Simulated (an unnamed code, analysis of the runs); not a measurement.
# A homologous series of junctions, from trans-(CH=CH)1 chain with direct metal-carbon ends, between Au (111) faces with adatoms, part 3 of 6

How fast does the conductance fall as the molecule grows?

unnamed code; DFT PBE, plane waves, PAW; relaxation of a junction, electrodes held but for their tips (the session's first sound run).

So far, conductance of the junction (G₀): step 3 (transmission, 78 atoms, molecule oligoene 1, direct …) 0.802.

## 5. Relaxing the junction, 82 atoms, molecule oligoene 2, direct metal-carbon ends, units 2

This step: DFT PBE, plane waves, PAW; relaxation of a junction, electrodes held but for their tips (unnamed code).

System of this step: trans-(CH=CH)2 chain with direct metal-carbon ends, between Au (111) faces with adatoms. The cell holds 82 atoms: 74 Au, 4 C and 4 H. Cell: a = 8.825 Å, b = 8.825 Å, c = 28.565 Å, α = 90.0°, β = 90.0°, γ = 60.0°. Electrodes: Au (111) 3x3 face with an adatom; the apex atoms were set 7.285 Å apart; the free molecule is C=CC=C. Regions: lower lead, 37 atoms (37 Au); bridge, 8 atoms (4 C and 4 H); upper lead, 37 atoms (37 Au). The structure is stacked along c, and the current runs across the ab planes.

The bridge and the electrodes' tips relax, while 72 atoms stay at the lead's spacing, so that the ends still repeat as a lead.

File input.yaml:

```yaml
crystal:
  lattice:
    - [8.8246926292, 0.0, 0.0]
    - [4.4123463146, 7.6424079975, 0.0]
    - [0.0, 0.0, 28.5645509061]
  atoms:
    - { symbol: Au, position: [0.722222222, 0.722222222, 0.0] }
    - { symbol: Au, position: [0.722222222, 0.055555556, 0.0] }
    - { symbol: Au, position: [0.722222222, 0.388888889, 0.0] }
    - { symbol: Au, position: [0.055555556, 0.722222222, 0.0] }
    - { symbol: Au, position: [0.055555556, 0.055555556, 0.0] }
    - { symbol: Au, position: [0.055555556, 0.388888889, 0.0] }
    - { symbol: Au, position: [0.388888889, 0.722222222, 0.0] }
    - { symbol: Au, position: [0.388888889, 0.055555556, 0.0] }
    - { symbol: Au, position: [0.388888889, 0.388888889, 0.0] }
    - { symbol: Au, position: [0.833333333, 0.833333333, 0.084082439] }
    - { symbol: Au, position: [0.833333333, 0.166666667, 0.084082439] }
    - { symbol: Au, position: [0.833333333, 0.5, 0.084082439] }
    - { symbol: Au, position: [0.166666667, 0.833333333, 0.084082439] }
    - { symbol: Au, position: [0.166666667, 0.166666667, 0.084082439] }
    - { symbol: Au, position: [0.166666667, 0.5, 0.084082439] }
    - { symbol: Au, position: [0.5, 0.833333333, 0.084082439] }
    - { symbol: Au, position: [0.5, 0.166666667, 0.084082439] }
    - { symbol: Au, position: [0.5, 0.5, 0.084082439] }
    - { symbol: Au, position: [0.944444444, 0.944444444, 0.168164879] }
    - { symbol: Au, position: [0.944444444, 0.277777778, 0.168164879] }
    - { symbol: Au, position: [0.944444444, 0.611111111, 0.168164879] }
    - { symbol: Au, position: [0.277777778, 0.944444444, 0.168164879] }
    - { symbol: Au, position: [0.277777778, 0.277777778, 0.168164879] }
    - { symbol: Au, position: [0.277777778, 0.611111111, 0.168164879] }
    - { symbol: Au, position: [0.611111111, 0.944444444, 0.168164879] }
    - { symbol: Au, position: [0.611111111, 0.277777778, 0.168164879] }
    - { symbol: Au, position: [0.611111111, 0.611111111, 0.168164879] }
    - { symbol: Au, position: [0.055555556, 0.055555556, 0.252247318] }
    - { symbol: Au, position: [0.055555556, 0.388888889, 0.252247318] }
    - { symbol: Au, position: [0.055555556, 0.722222222, 0.252247318] }
    - { symbol: Au, position: [0.388888889, 0.055555556, 0.252247318] }
    - { symbol: Au, position: [0.388888889, 0.388888889, 0.252247318] }
    - { symbol: Au, position: [0.388888889, 0.722222222, 0.252247318] }
    - { symbol: Au, position: [0.722222222, 0.055555556, 0.252247318] }
    - { symbol: Au, position: [0.722222222, 0.388888889, 0.252247318] }
    - { symbol: Au, position: [0.722222222, 0.722222222, 0.252247318] }
    - { symbol: Au, position: [0.5, 0.5, 0.330443987] }
    - { symbol: C, position: [0.424589532, 0.499999973, 0.398169158] }
    - { symbol: C, position: [0.523170188, 0.500000015, 0.433754904] }
    - { symbol: C, position: [0.476829753, 0.500000109, 0.482162675] }
    - { symbol: C, position: [0.575410479, 0.500000106, 0.517748408] }
    - { symbol: H, position: [0.302909292, 0.500000009, 0.403686377] }
    - { symbol: H, position: [0.64401078, 0.49999996, 0.426187023] }
    - { symbol: H, position: [0.355989168, 0.500000144, 0.489730564] }
    - { symbol: H, position: [0.697090707, 0.500000104, 0.512231176] }
    - { symbol: Au, position: [0.5, 0.5, 0.585473574] }
    - { symbol: Au, position: [0.277777778, 0.277777778, 0.663670243] }
    - { symbol: Au, position: [0.277777778, 0.611111111, 0.663670243] }
    - { symbol: Au, position: [0.277777778, 0.944444444, 0.663670243] }
    - { symbol: Au, position: [0.611111111, 0.277777778, 0.663670243] }
    - { symbol: Au, position: [0.611111111, 0.611111111, 0.663670243] }
    - { symbol: Au, position: [0.611111111, 0.944444444, 0.663670243] }
    - { symbol: Au, position: [0.944444444, 0.277777778, 0.663670243] }
    - { symbol: Au, position: [0.944444444, 0.611111111, 0.663670243] }
    - { symbol: Au, position: [0.944444444, 0.944444444, 0.663670243] }
    - { symbol: Au, position: [0.388888889, 0.388888889, 0.747752682] }
    - { symbol: Au, position: [0.388888889, 0.722222222, 0.747752682] }
    - { symbol: Au, position: [0.388888889, 0.055555556, 0.747752682] }
    - { symbol: Au, position: [0.722222222, 0.388888889, 0.747752682] }
    - { symbol: Au, position: [0.722222222, 0.722222222, 0.747752682] }
    - { symbol: Au, position: [0.722222222, 0.055555556, 0.747752682] }
    - { symbol: Au, position: [0.055555556, 0.388888889, 0.747752682] }
    - { symbol: Au, position: [0.055555556, 0.722222222, 0.747752682] }
    - { symbol: Au, position: [0.055555556, 0.055555556, 0.747752682] }
    - { symbol: Au, position: [0.5, 0.5, 0.831835121] }
    - { symbol: Au, position: [0.5, 0.833333333, 0.831835121] }
    - { symbol: Au, position: [0.5, 0.166666667, 0.831835121] }
    - { symbol: Au, position: [0.833333333, 0.5, 0.831835121] }
    - { symbol: Au, position: [0.833333333, 0.833333333, 0.831835121] }
    - { symbol: Au, position: [0.833333333, 0.166666667, 0.831835121] }
    - { symbol: Au, position: [0.166666667, 0.5, 0.831835121] }
    - { symbol: Au, position: [0.166666667, 0.833333333, 0.831835121] }
    - { symbol: Au, position: [0.166666667, 0.166666667, 0.831835121] }
    - { symbol: Au, position: [0.611111111, 0.611111111, 0.915917561] }
    - { symbol: Au, position: [0.611111111, 0.944444444, 0.915917561] }
    - { symbol: Au, position: [0.611111111, 0.277777778, 0.915917561] }
    - { symbol: Au, position: [0.944444444, 0.611111111, 0.915917561] }
    - { symbol: Au, position: [0.944444444, 0.944444444, 0.915917561] }
    - { symbol: Au, position: [0.944444444, 0.277777778, 0.915917561] }
    - { symbol: Au, position: [0.277777778, 0.611111111, 0.915917561] }
    - { symbol: Au, position: [0.277777778, 0.944444444, 0.915917561] }
    - { symbol: Au, position: [0.277777778, 0.277777778, 0.915917561] }
kpoints:
  mp_grid: { grid: [2, 2, 1] }
scf:
  occupations: { method: fermi_dirac, width: 0.1 }
hamiltonian:
  xc: pbe
relax:
  constraints:
    - { sites: [0, 1, 2, 3, 4, 5, 6, 7, 8, 9, 10, 11, 12, 13, 14, 15, 16, 17, 18, 19, 20, 21, 22, 23, 24, 25, 26, 27, 28, 29, 30, 31, 32, 33, 34, 35, 46, 47, 48, 49, 50, 51, 52, 53, 54, 55, 56, 57, 58, 59, 60, 61, 62, 63, 64, 65, 66, 67, 68, 69, 70, 71, 72, 73, 74, 75, 76, 77, 78, 79, 80, 81] }
  f_tol: 0.05
  max_steps: 35
```

Run with:

```
> dft run input.yaml --threads 16 --pin off --max-ram 61440MiB --backend cuda --events-out ev --progress --plain --runs-dir out --max-vram 78GiB
```

Numbers of over 12 decimals in the logs are rounded to 6 here.

Log:

```text
[...]
SCF 1 converged in 6 iterations: F = -974106.840921 eV  dr2 = 6.20e-5
[...]
relax step   1: F+E_penalty+E_count = -974106.84092131 eV  Δ(F+E_penalty+E_count) = +0.000e0 eV  max|allowed force component| = 1.211e0 eV/Å  Δτ_max = 0.0000 Å  (6 SCF iters, dr2 threshold 6.25e-5 eV, accepted)
[...]
- { symbol: C, position: [0.473377, 0.499064, 0.481917] }
    - { symbol: C, position: [0.567762, 0.498667, 0.519382] }
    - { symbol: H, position: [0.310415, 0.498885, 0.402012] }
    - { symbol: H, position: [0.649481, 0.501357, 0.429359] }
    - { symbol: H, position: [0.350519, 0.498643, 0.486558] }
    - { symbol: H, position: [0.689585, 0.501115, 0.513905] }
[...]
- { symbol: Au, position: [0.944444, 0.277778, 0.915918] }
    - { symbol: Au, position: [0.277778, 0.611111111, 0.915918] }
    - { symbol: Au, position: [0.277778, 0.944444, 0.915918] }
    - { symbol: Au, position: [0.277777778, 0.277778, 0.915918] }
[key lines of the parts left out:]
SCF converged after 3 iterations
```

It took 8.4 s on 1 × NVIDIA GB200 with 16 threads of Arm Neoverse V2, shared host; peak memory 1.7 GiB.

The steps of the relaxation:

| step | energy less that of the first step (eV) | largest force component (eV/Å) |
| --- | --- | --- |
| 1 | 0.0000 | 1.2109 |
| 2 | -0.0705 | 0.4384 |
| 3 | -0.0806 | 0.1506 |
| 4 | -0.0835 | 0.0390 |
| 5 | -0.0835 | 0.0377 |

The atoms that moved most (Å):

| atom | dx | dy | dz | length |
| --- | --- | --- | --- | --- |
| H44 | -0.054 | -0.010 | -0.091 | 0.106 |
| H43 | 0.054 | 0.010 | 0.091 | 0.106 |
| C41 | -0.073 | -0.010 | 0.047 | 0.088 |
| C38 | 0.073 | 0.010 | -0.047 | 0.088 |
| H45 | -0.061 | 0.009 | 0.048 | 0.078 |
| H42 | 0.061 | -0.009 | -0.048 | 0.078 |
| C40 | -0.035 | -0.007 | -0.007 | 0.036 |
| C39 | 0.035 | 0.007 | 0.007 | 0.036 |

The largest force component on a free atom ends at 0.038 eV/Å, under the limit of 0.05. The apex atoms end 7.34 Å apart, and their nearest bridge atoms lie at 2.00 Å (Au–C) and 2.00 Å (Au–C).

## 6. Transmission between the leads, 82 atoms, molecule oligoene 2, direct metal-carbon ends, units 2

This step: DFT PBE, plane waves, PAW; transmission of a junction between electrodes (unnamed code).

The transmission is computed for this geometry in the same way.

File input.yaml:

```yaml
crystal:
  lattice:
    - [8.8246926292, 0.0, 0.0]
    - [4.4123463146, 7.6424079975, 0.0]
    - [0.0, 0.0, 28.5645509061]
  atoms:
    - { symbol: Au, position: [0.722222222, 0.722222222, 4.0e-10] }
    - { symbol: Au, position: [0.722222222, 0.055555556, 4.0e-10] }
    - { symbol: Au, position: [0.722222222, 0.388888889, 4.0e-10] }
    - { symbol: Au, position: [0.055555556, 0.722222222, 4.0e-10] }
    - { symbol: Au, position: [0.055555556, 0.055555556, 4.0e-10] }
    - { symbol: Au, position: [0.055555556, 0.388888889, 4.0e-10] }
    - { symbol: Au, position: [0.388888889, 0.722222222, 4.0e-10] }
    - { symbol: Au, position: [0.388888889, 0.055555556, 4.0e-10] }
    - { symbol: Au, position: [0.388888889, 0.388888889, 4.0e-10] }
    - { symbol: Au, position: [0.833333333, 0.833333333, 0.0840824399] }
    - { symbol: Au, position: [0.833333333, 0.166666667, 0.0840824399] }
    - { symbol: Au, position: [0.833333333, 0.5, 0.0840824399] }
    - { symbol: Au, position: [0.166666667, 0.833333333, 0.0840824399] }
    - { symbol: Au, position: [0.166666667, 0.166666667, 0.0840824399] }
    - { symbol: Au, position: [0.166666667, 0.5, 0.0840824399] }
    - { symbol: Au, position: [0.5, 0.833333333, 0.0840824399] }
    - { symbol: Au, position: [0.5, 0.166666667, 0.0840824399] }
    - { symbol: Au, position: [0.5, 0.5, 0.0840824399] }
    - { symbol: Au, position: [0.944444444, 0.944444444, 0.1681648794] }
    - { symbol: Au, position: [0.944444444, 0.277777778, 0.1681648794] }
    - { symbol: Au, position: [0.944444444, 0.611111111, 0.1681648794] }
    - { symbol: Au, position: [0.277777778, 0.944444444, 0.1681648794] }
    - { symbol: Au, position: [0.277777778, 0.277777778, 0.1681648794] }
    - { symbol: Au, position: [0.277777778, 0.611111111, 0.1681648794] }
    - { symbol: Au, position: [0.611111111, 0.944444444, 0.1681648794] }
    - { symbol: Au, position: [0.611111111, 0.277777778, 0.1681648794] }
    - { symbol: Au, position: [0.611111111, 0.611111111, 0.1681648794] }
    - { symbol: Au, position: [0.055555556, 0.055555556, 0.2522473184] }
    - { symbol: Au, position: [0.055555556, 0.388888889, 0.2522473184] }
    - { symbol: Au, position: [0.055555556, 0.722222222, 0.2522473184] }
    - { symbol: Au, position: [0.388888889, 0.055555556, 0.2522473184] }
    - { symbol: Au, position: [0.388888889, 0.388888889, 0.2522473184] }
    - { symbol: Au, position: [0.388888889, 0.722222222, 0.2522473184] }
    - { symbol: Au, position: [0.722222222, 0.055555556, 0.2522473184] }
    - { symbol: Au, position: [0.722222222, 0.388888889, 0.2522473184] }
    - { symbol: Au, position: [0.722222222, 0.722222222, 0.2522473184] }
    - { symbol: Au, position: [0.4970491416, 0.5019076014, 0.3295211977] }
    - { symbol: C, position: [0.4322384093, 0.5013328524, 0.3965356871] }
    - { symbol: C, position: [0.5266234911, 0.5009361305, 0.4340006981] }
    - { symbol: C, position: [0.4733765089, 0.4990638695, 0.4819168637] }
    - { symbol: C, position: [0.5677615907, 0.4986671476, 0.5193818747] }
    - { symbol: H, position: [0.3104153326, 0.4988854138, 0.4020123316] }
    - { symbol: H, position: [0.6494805106, 0.5013574714, 0.4293591322] }
    - { symbol: H, position: [0.3505194894, 0.4986425286, 0.4865584295] }
    - { symbol: H, position: [0.6895846674, 0.5011145862, 0.5139052302] }
    - { symbol: Au, position: [0.5029508584, 0.4980923986, 0.5863963641] }
    - { symbol: Au, position: [0.277777778, 0.277777778, 0.6636702434] }
    - { symbol: Au, position: [0.277777778, 0.611111111, 0.6636702434] }
    - { symbol: Au, position: [0.277777778, 0.944444444, 0.6636702434] }
    - { symbol: Au, position: [0.611111111, 0.277777778, 0.6636702434] }
    - { symbol: Au, position: [0.611111111, 0.611111111, 0.6636702434] }
    - { symbol: Au, position: [0.611111111, 0.944444444, 0.6636702434] }
    - { symbol: Au, position: [0.944444444, 0.277777778, 0.6636702434] }
    - { symbol: Au, position: [0.944444444, 0.611111111, 0.6636702434] }
    - { symbol: Au, position: [0.944444444, 0.944444444, 0.6636702434] }
    - { symbol: Au, position: [0.388888889, 0.388888889, 0.7477526824] }
    - { symbol: Au, position: [0.388888889, 0.722222222, 0.7477526824] }
    - { symbol: Au, position: [0.388888889, 0.055555556, 0.7477526824] }
    - { symbol: Au, position: [0.722222222, 0.388888889, 0.7477526824] }
    - { symbol: Au, position: [0.722222222, 0.722222222, 0.7477526824] }
    - { symbol: Au, position: [0.722222222, 0.055555556, 0.7477526824] }
    - { symbol: Au, position: [0.055555556, 0.388888889, 0.7477526824] }
    - { symbol: Au, position: [0.055555556, 0.722222222, 0.7477526824] }
    - { symbol: Au, position: [0.055555556, 0.055555556, 0.7477526824] }
    - { symbol: Au, position: [0.5, 0.5, 0.8318351219] }
    - { symbol: Au, position: [0.5, 0.833333333, 0.8318351219] }
    - { symbol: Au, position: [0.5, 0.166666667, 0.8318351219] }
    - { symbol: Au, position: [0.833333333, 0.5, 0.8318351219] }
    - { symbol: Au, position: [0.833333333, 0.833333333, 0.8318351219] }
    - { symbol: Au, position: [0.833333333, 0.166666667, 0.8318351219] }
    - { symbol: Au, position: [0.166666667, 0.5, 0.8318351219] }
    - { symbol: Au, position: [0.166666667, 0.833333333, 0.8318351219] }
    - { symbol: Au, position: [0.166666667, 0.166666667, 0.8318351219] }
    - { symbol: Au, position: [0.611111111, 0.611111111, 0.9159175614] }
    - { symbol: Au, position: [0.611111111, 0.944444444, 0.9159175614] }
    - { symbol: Au, position: [0.611111111, 0.277777778, 0.9159175614] }
    - { symbol: Au, position: [0.944444444, 0.611111111, 0.9159175614] }
    - { symbol: Au, position: [0.944444444, 0.944444444, 0.9159175614] }
    - { symbol: Au, position: [0.944444444, 0.277777778, 0.9159175614] }
    - { symbol: Au, position: [0.277777778, 0.611111111, 0.9159175614] }
    - { symbol: Au, position: [0.277777778, 0.944444444, 0.9159175614] }
    - { symbol: Au, position: [0.277777778, 0.277777778, 0.9159175614] }
kpoints:
  mp_grid: { grid: [4, 4, 1] }
scf:
  occupations: { method: fermi_dirac, width: 0.1 }
hamiltonian:
  xc: pbe
output:
  transmission: { leads: [[73, 0]], e_range: [-0.7, 0.7], de: 0.035, kmesh: [4, 4] }
  dos: { projected: true, e_range: [-5, 4] }
  write_potential: true
  write_density: true
  volumetric_format: npy
```

Log:

```text
[...]
Crystal: 82 atoms, lattice volume = 1926.448 Å³
Basis set: ecut = 420 eV, 37541 PW (Γ)
Bands: 856, of which v1, the nominal top of the filled ones, is band 713 counted from 1 (712 counted from 0)
Symmetry: 2 space group operations
[...]
k-points: 10 of 16
[...]
basis      : 595 plane waves across, 45 finite elements along
  points     : 10, standing for a mesh of 4 x 4
  on the GPU : 9 of these points; the CPU solved the others: they were too small for the GPU, or it had no memory for them, could not solve them or had refused or failed an earlier call
[...]
filled         : 2.1 meV over the level at which it is neutral
    channels       : 7.687500e0 a spin
[...]
junction   : crystal 0 to crystal 0, -0.50 to 25.66 Å
    transmission   : 1.422175e-1 a spin
[...]
resistance     : 5.5563e-2 Ω µm² beyond half of each lead's own
[key lines of the parts left out:]
SCF converged after 9 iterations
```

Elapsed: 8 min, on 1 × NVIDIA GB200 with 16 threads; peak memory 17 GiB.

The conductance is 0.154 G₀. The conductance is 0.19 times that of the last run that gave one. The lead's Hamiltonian steps by 21.5 meV, which the program lets pass, though it counts in the error estimate. The largest term of the program's error estimate is 71 %, from the k-mesh.

## 7. Conductance and thermopower from T(E), 82 atoms

This step: Landauer integrals over the computed T(E), interpolated linearly between its energies (analysis of the runs above).

The thermopower is 6.58 μV/K. The Lorenz ratio is 1.04, where the Wiedemann-Franz law gives 1. These values rest on a semilocal level alignment and on the mesh across the current. Moving the level by up to 0.1 eV either way gives 5.5 to 22 μV/K.

(Part 3 of 6 ends here.)

[Logs are printed without paths, hosts, clocks, repeated set-up lines and the standing remarks that a program may print on its own settings, such as how far it seeks lower states.]

[Hosts, paths, dates, database ids (printed as entryN), source tags and the programs' standing remarks are cut or masked in the printed files.]
